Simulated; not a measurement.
# The perfect zigzag MoS2 nanoribbon (N = 3, bare edges), part 3 of 4

Aim: is the zigzag MoS2 nanoribbon (N = 3, bare edges) a metal or a semiconductor?

DFT PBE, plane waves, PAW; relaxation of a wire's period (the session's first sound run).

So far, conductance of the lead as this run defines it (G₀): step 3 (the wire at its relaxed period) 2.05.

### 5. Levels at the same atoms, level PBEsol, cutoff 420 eV

This step: DFT PBEsol, plane waves, PAW; bands of a perfect wire at the PBE geometry.

The atoms stay at the PBE geometry and the functional changes. At fixed atoms LDA and the gradient-corrected functionals usually give like bands; this run checks that. Against the first PBE run of this kind, the mesh along the wire has 20 points against 26.

The input, input.yaml:

```yaml
crystal:
  lattice:
    - [13.426, 0.0, 0.0]
    - [0.0, 10.12, 0.0]
    - [0.0, 0.0, 3.1058507212]
  atoms:
    - { symbol: Mo, position: [0.264940887, 0.5, 0.0], spin: -0.35 }
    - { symbol: S, position: [0.533776267, 0.654227374, 0.0] }
    - { symbol: S, position: [0.533776267, 0.345772626, 0.0] }
    - { symbol: Mo, position: [0.672153143, 0.5, 0.0] }
    - { symbol: S, position: [0.32309511, 0.657692594, 0.5] }
    - { symbol: S, position: [0.32309511, 0.342307406, 0.5] }
    - { symbol: Mo, position: [0.462876086, 0.5, 0.5], spin: -0.07 }
    - { symbol: S, position: [0.744408597, 0.650257216, 0.5], spin: -0.1 }
    - { symbol: S, position: [0.744408597, 0.349742784, 0.5], spin: -0.1 }
magnetization:
  spin_polarized: true
kpoints:
  mp_grid: { grid: [1, 1, 20] }
  band_path: { path: ["Γ", Z], npoints: 50 }
scf:
  occupations: { method: fermi_dirac, width: 0.05 }
hamiltonian:
  xc: pbesol
```

On the command line:

```console
$ dft run input.yaml --threads 4 --pin off --max-ram 16384MiB --backend cpu --events-out ev --progress --plain --runs-dir out
```

Numbers of over 12 decimals in the logs are rounded to 6 here.

Output:

```text
[...]
Crystal: 9 atoms, lattice volume = 421.995 Å³
Basis set: ecut = 420 eV, 8223 PW (Γ)
Bands: 49, of which v1, the nominal top of the filled ones, is band 39 counted from 1 (38 counted from 0)
Symmetry: 4 space group operations
[...]
k-points: 11 of 20
[...]
Starting moments: Σ|m| = 0.62 μB on 4 of 9 sites
[...]
k-point 0 ↑: bands = [... 35 lower, -0.0699, -0.0278, 0.2480, 0.5952, 0.8052, 1.1529, 2.5967, 2.6729, ... 6 higher]
  k-point 1 ↑: bands = [... 35 lower, -0.1542, -0.0338, 0.2457, 0.5972, 0.8611, 1.1497, 2.5475, 2.6677, ... 6 higher]
  k-point 2 ↑: bands = [... 35 lower, -0.2618, -0.0812, 0.2264, 0.5745, 1.0284, 1.1538, 2.4815, 2.6327, ... 6 higher]
  k-point 10 ↓: bands = [... 35 lower, -0.7070, 0.2189, 0.6570, 0.6903, 0.8692, 0.9405, 1.8870, 2.7927, ... 6 higher]
[key lines of the parts left out:]
SCF converged after 22 iterations
Magnetization: -1.0233 μB (38.4883 up, 39.5117 down)
Free energy (F): -20005.613698 eV
Fermi energy:    0.753201 eV
```

It took 37 s on 4 threads of Intel Xeon Platinum 8375C at 2.90GHz (Ice Lake), shared host; peak memory 1.5 GiB; 2.3 min of CPU time.

The electronic bands at the labelled points (eV, zero at the Fermi level):

| point | up 38 | up 39 | up 40 | up 41 | down 38 | down 39 | down 40 | down 41 |
| --- | --- | --- | --- | --- | --- | --- | --- | --- |
| Γ | -0.51 | -0.16 | 0.05 | 0.40 | -0.59 | -0.36 | -0.28 | -0.13 |
| halfway | -0.45 | -0.21 | 0.73 | 0.77 | -0.64 | -0.41 | 0.30 | 0.42 |
| Z | 0.16 | 0.16 | 0.30 | 0.54 | -0.10 | -0.06 | 0.12 | 0.19 |

Bands cross the Fermi level, as under PBE at the relaxed period, with an absolute moment of 1.16 μB a cell.

### 6. Another level of theory, level r2SCAN, cutoff 500 eV

This step: DFT r2SCAN, plane waves, PAW; bands of a perfect wire at the PBE geometry.

The atoms stay at the PBE geometry and the functional changes. r2SCAN also reads the kinetic-energy density; it often gives larger moments and wider gaps than PBE, at a higher cost. Against the first PBE run of this kind, the cutoff is 500 eV against 420 and the mesh along the wire has 20 points against 26.

Changes to input.yaml since step 5:

```diff
@@ -23,2 +23,2 @@
 hamiltonian:
-  xc: pbesol
+  xc: r2scan
```

Output:

```text
[...]
Crystal: 9 atoms, lattice volume = 421.995 Å³
Basis set: ecut = 500 eV, 10751 PW (Γ), exchange–correlation on 400×300×96 points (64 copies of the dense FFT grid, shifted against one another)
Bands: 49, of which v1, the nominal top of the filled ones, is band 39 counted from 1 (38 counted from 0)
Symmetry: 4 space group operations
[...]
k-points: 11 of 20
[...]
k-point 0 ↑: bands = [... 35 lower, -0.2960, -0.1404, 0.1500, 0.5271, 0.9688, 1.3099, 2.6544, 2.7463, ... 6 higher]
  k-point 1 ↑: bands = [... 35 lower, -0.3593, -0.1591, 0.1428, 0.5266, 1.0255, 1.3081, 2.6046, 2.7602, ... 6 higher]
  k-point 2 ↑: bands = [... 35 lower, -0.3957, -0.2117, 0.1145, 0.5093, 1.1883, 1.3139, 2.5371, 2.7267, ... 6 higher]
  k-point 10 ↓: bands = [... 35 lower, -0.9337, 0.0165, 0.3623, 0.4218, 0.8843, 1.0406, 1.8096, 2.7518, ... 6 higher]
[key lines of the parts left out:]
SCF converged after 20 iterations
Magnetization: -1.2113 μB (38.3943 up, 39.6057 down)
Free energy (F): -20341.812006 eV
Fermi energy:    0.688433 eV
```

The job ended after 1.9 min (4 threads; peak memory 2.3 GiB).

Electronic bands along the path, in eV, zero at the Fermi level:

| point | up 37 | up 38 | up 39 | up 40 | down 38 | down 39 | down 40 | down 41 |
| --- | --- | --- | --- | --- | --- | --- | --- | --- |
| Γ | -0.83 | -0.54 | -0.16 | 0.28 | -0.67 | -0.51 | -0.31 | -0.25 |
| halfway | -1.01 | -0.46 | -0.18 | 0.94 | -0.76 | -0.59 | 0.24 | 0.47 |
| Z | -0.42 | 0.21 | 0.24 | 0.40 | -0.33 | -0.27 | 0.20 | 0.35 |

Bands cross the Fermi level, as under PBE at the relaxed period, with an absolute moment of 1.57 μB a cell.

### 7. Levels at the same atoms, level PBE, no spin, cutoff 420 eV

This step: DFT PBE, plane waves, PAW; bands of a perfect wire at the PBE geometry.

The same atoms without spin show what the magnetic order does to the bands. Against the first PBE run of this kind, the mesh along the wire has 20 points against 26.

The input, input.yaml:

```yaml
crystal:
  lattice:
    - [13.426, 0.0, 0.0]
    - [0.0, 10.12, 0.0]
    - [0.0, 0.0, 3.1058507212]
  atoms:
    - { symbol: Mo, position: [0.264940887, 0.5, 0.0] }
    - { symbol: S, position: [0.533776267, 0.654227374, 0.0] }
    - { symbol: S, position: [0.533776267, 0.345772626, 0.0] }
    - { symbol: Mo, position: [0.672153143, 0.5, 0.0] }
    - { symbol: S, position: [0.32309511, 0.657692594, 0.5] }
    - { symbol: S, position: [0.32309511, 0.342307406, 0.5] }
    - { symbol: Mo, position: [0.462876086, 0.5, 0.5] }
    - { symbol: S, position: [0.744408597, 0.650257216, 0.5] }
    - { symbol: S, position: [0.744408597, 0.349742784, 0.5] }
kpoints:
  mp_grid: { grid: [1, 1, 20] }
  band_path: { path: ["Γ", Z], npoints: 50 }
scf:
  occupations: { method: fermi_dirac, width: 0.05 }
hamiltonian:
  xc: pbe
```

Output:

```text
[...]
Crystal: 9 atoms, lattice volume = 421.995 Å³
Basis set: ecut = 420 eV, 8223 PW (Γ)
Bands: 48, of which v1, the nominal top of the filled ones, is band 39 counted from 1 (38 counted from 0)
Symmetry: 4 space group operations
[...]
k-points: 11 of 20
[...]
--- Band table (eV; the first three rows and the last of 11) ---
  k-point 0: bands = [... 35 lower, -0.0111, -0.0022, 0.2968, 0.5888, 0.7113, 0.8853, 2.4941, 2.7341, ... 5 higher]
  k-point 1: bands = [... 35 lower, -0.0958, -0.0133, 0.2936, 0.5979, 0.7619, 0.8849, 2.4678, 2.7290, ... 5 higher]
  k-point 2: bands = [... 35 lower, -0.2570, -0.0786, 0.2718, 0.5769, 0.9025, 0.9307, 2.4265, 2.6930, ... 5 higher]
  k-point 10: bands = [... 35 lower, -0.5839, 0.3720, 0.8908, 0.9022, 1.0451, 1.1694, 2.1422, 2.9297, ... 5 higher]
[key lines of the parts left out:]
SCF converged after 13 iterations
Free energy (F): -20284.164130 eV
Fermi energy:    0.851689 eV
```

It took 13 s on 4 threads; peak memory 1.1 GiB.

Bands cross the Fermi level, as under PBE at the relaxed period.

### 8. With spin-orbit coupling

This step: DFT PBE, plane waves, fully relativistic PAW; bands of a perfect wire with spin-orbit coupling.

Spin-orbit coupling mixes the spins and splits bands that cross or touch without it, so it can open or close channels. Fully relativistic datasets take the place of the scalar ones. Against the first PBE run of this kind, the mesh along the wire has 17 points against 26.

The input, input.yaml:

```yaml
crystal:
  lattice:
    - [13.426, 0.0, 0.0]
    - [0.0, 10.12, 0.0]
    - [0.0, 0.0, 3.1058507212]
  atoms:
    - { symbol: Mo, position: [0.264940887, 0.5, 0.0], spin: 0.35, spin_axis: [0.0, 0.0, -1.0] }
    - { symbol: S, position: [0.533776267, 0.654227374, 0.0] }
    - { symbol: S, position: [0.533776267, 0.345772626, 0.0] }
    - { symbol: Mo, position: [0.672153143, 0.5, 0.0] }
    - { symbol: S, position: [0.32309511, 0.657692594, 0.5] }
    - { symbol: S, position: [0.32309511, 0.342307406, 0.5] }
    - { symbol: Mo, position: [0.462876086, 0.5, 0.5], spin: 0.07, spin_axis: [0.0, 0.0, -1.0] }
    - { symbol: S, position: [0.744408597, 0.650257216, 0.5], spin: 0.1, spin_axis: [0.0, 0.0, -1.0] }
    - { symbol: S, position: [0.744408597, 0.349742784, 0.5], spin: 0.1, spin_axis: [0.0, 0.0, -1.0] }
kpoints:
  mp_grid: { grid: [1, 1, 17] }
  band_path: { path: ["Γ", Z], npoints: 50 }
scf:
  occupations: { method: fermi_dirac, width: 0.05 }
hamiltonian:
  xc: pbe
  pseudopotentials: { kind: paw_fr }
magnetization:
  noncollinear: true
  spin_orbit: true
```

Output:

```text
[...]
Crystal: 9 atoms, lattice volume = 421.995 Å³
Basis set: ecut = 420 eV, 8223 PW (Γ)
Bands: 96, of which v1, the nominal top of the filled ones, is band 78 counted from 1 (77 counted from 0)
Symmetry: 2 space group operations + 2 with time reversal
[...]
k-points: 9 of 17
Projection manifold: j_resolved (fully-relativistic pseudo-atomic orbitals)
[...]
Starting moments: Σ|m| = 0.62 μB on 4 of 9 sites
[...]
SCF iter   1: F=—  HF=-20293.811406 eV  |F-HF|=—  |Δ(HF+E_count)|=         —  Δρ=5.91e-2  dr2=3.24e1  dr2_m=3.73e-2  ethr=3.10e-3  |M|=1.20e-1 ∫|m|=2.03e-1 μB  |m|>n=1.3e-3 m-floor=1.3e-3 τ_xc=3.4e-16 mc-row=1.3e-3  β_m=0.30  ⟨swp⟩=8.8  Hψ=4669  notcnv=0
[...]
SCF iter  18: F=—  HF=-20287.722108 eV  |F-HF|=—  |Δ(HF+E_count)|=   1.35e-3  Δρ=7.21e-4  dr2=4.21e-3  dr2_m=3.80e-4  ethr=2.96e-7  |M|=7.33e-1 ∫|m|=8.04e-1 μB  |m|>n=0.0e0 m-floor=0.0e0 τ_xc=7.8e-4 mc-row=0.0e0 uncertified=40  β_m=0.30  ⟨swp⟩=2.7  Hψ=1568  notcnv=0  defer=54
[...]
spin-set hold released at iteration 18 (site moments' squared step at or under half its running peak, from the soft ceiling on): the magnetisation degrees of freedom join the quasi-Newton model from the next iteration; the mixer history was flushed
SCF iter  19: F=—  HF=-20287.724993 eV  |F-HF|=—  |Δ(HF+E_count)|=   2.88e-3  Δρ=1.58e-3  dr2=7.94e-2  dr2_m=2.05e-4  ethr=2.96e-7  |M|=7.12e-1 ∫|m|=7.92e-1 μB  |m|>n=0.0e0 m-floor=0.0e0 τ_xc=8.7e-4 mc-row=0.0e0 uncertified=21  β_m=0.10  ⟨swp⟩=3.0  Hψ=1679  notcnv=0  defer=54  recentre
[...]
SCF iter  46: F=-20287.725937 eV  HF=-20287.725937 eV  |F-HF|=1.75e-10  |Δ(HF+E_count)|=  3.02e-10  Δρ=3.93e-7  dr2=5.96e-10  dr2_m=2.80e-10  ethr=8.21e-12  |M|=1.04e0 ∫|m|=1.21e0 μB  |m|>n=0.0e0 m-floor=0.0e0 τ_xc=1.9e-3 mc-row=0.0e0  ⟨swp⟩=2.0  Hψ=1600  notcnv=0
SCF 1 converged in 46 iterations: F = -20287.725937 eV  dr2 = 5.96e-10
[...]
SCF converged after 46 iterations
Magnetization: |M| = 1.0359 μB,  M = (+0.0000, -0.0000, -1.0359) μB
Absolute magnetization: 1.2054 μB (∫|m|, with the PAW one-centre terms)
  site 0: m = (+0.0000, -0.0000, -0.3421) μB, |m| = 0.3421 μB  (R = 0.97 Å)
  site 1: m = (+0.0000, -0.0000, -0.0056) μB, |m| = 0.0056 μB  (R = 0.99 Å)
  site 2: m = (+0.0000, -0.0000, -0.0056) μB, |m| = 0.0056 μB  (R = 0.99 Å)
  site 3: m = (-0.0000, +0.0000, +0.0285) μB, |m| = 0.0285 μB  (R = 0.98 Å)
  site 4: m = (-0.0000, -0.0000, -0.0004) μB, |m| = 0.0004 μB  (R = 0.97 Å)
  site 5: m = (-0.0000, -0.0000, -0.0004) μB, |m| = 0.0004 μB  (R = 0.97 Å)
  site 6: m = (+0.0000, -0.0000, -0.0686) μB, |m| = 0.0686 μB  (R = 0.99 Å)
  site 7: m = (+0.0000, -0.0000, -0.0971) μB, |m| = 0.0971 μB  (R = 0.98 Å)
  site 8: m = (+0.0000, -0.0000, -0.0971) μB, |m| = 0.0971 μB  (R = 0.98 Å)
Free energy (F): -20287.725937 eV
[...]
Internal energy: -20287.686744 eV  (E = F + TS)
E sigma→0 (E₀):  -20287.706340 eV
Entropy (-TS):   -0.039193 eV (-4.355 meV/atom)
Fermi energy:    0.813627 eV
[...]
--- Band table (eV; the first three rows and the last of 9) ---
  k-point 0: bands = [... 74 lower, 0.2195, 0.3016, 0.4354, 0.5278, 0.6546, 0.6796, 0.8723, 1.1676, ... 14 higher]
  k-point 1: bands = [... 74 lower, 0.2160, 0.2978, 0.4457, 0.5992, 0.6561, 0.6819, 0.9466, 1.1671, ... 14 higher]
  k-point 2: bands = [... 74 lower, 0.1864, 0.2710, 0.4064, 0.6236, 0.7106, 0.8365, 1.1446, 1.2047, ... 14 higher]
  k-point 8: bands = [... 74 lower, 0.6791, 0.6977, 0.9503, 0.9770, 1.0486, 1.0777, 1.0946, 1.3735, ... 14 higher]
```

Elapsed: 2.8 min, on 4 threads; peak memory 3.5 GiB.

This step gave:

| Quantity | Value |
| --- | --- |
| energy at zero smearing | -20287.7063 eV |
| total moment | 1.036 μB |
| absolute moment | 1.205 μB |

Electronic bands along the path, in eV, zero at the Fermi level:

| point | band 75 | band 76 | band 77 | band 78 | band 79 | band 80 | band 81 | band 82 |
| --- | --- | --- | --- | --- | --- | --- | --- | --- |
| Γ | -0.59 | -0.51 | -0.38 | -0.29 | -0.16 | -0.13 | 0.06 | 0.35 |
| halfway | -0.66 | -0.46 | -0.44 | -0.20 | 0.30 | 0.43 | 0.70 | 0.78 |
| Z | -0.12 | -0.11 | 0.13 | 0.17 | 0.17 | 0.22 | 0.29 | 0.55 |

Bands cross the Fermi level, as under PBE at the relaxed period, with an absolute moment of 1.21 μB a cell.

(Part 3 of 4 ends here.)

[Logs are printed without paths, hosts, clocks, repeated set-up lines and the standing remarks that a program may print on its own settings, such as how far it seeks lower states.]

[Hosts, paths, dates, database ids (printed as entryN), source tags and the programs' standing remarks are cut or masked in the printed files.]
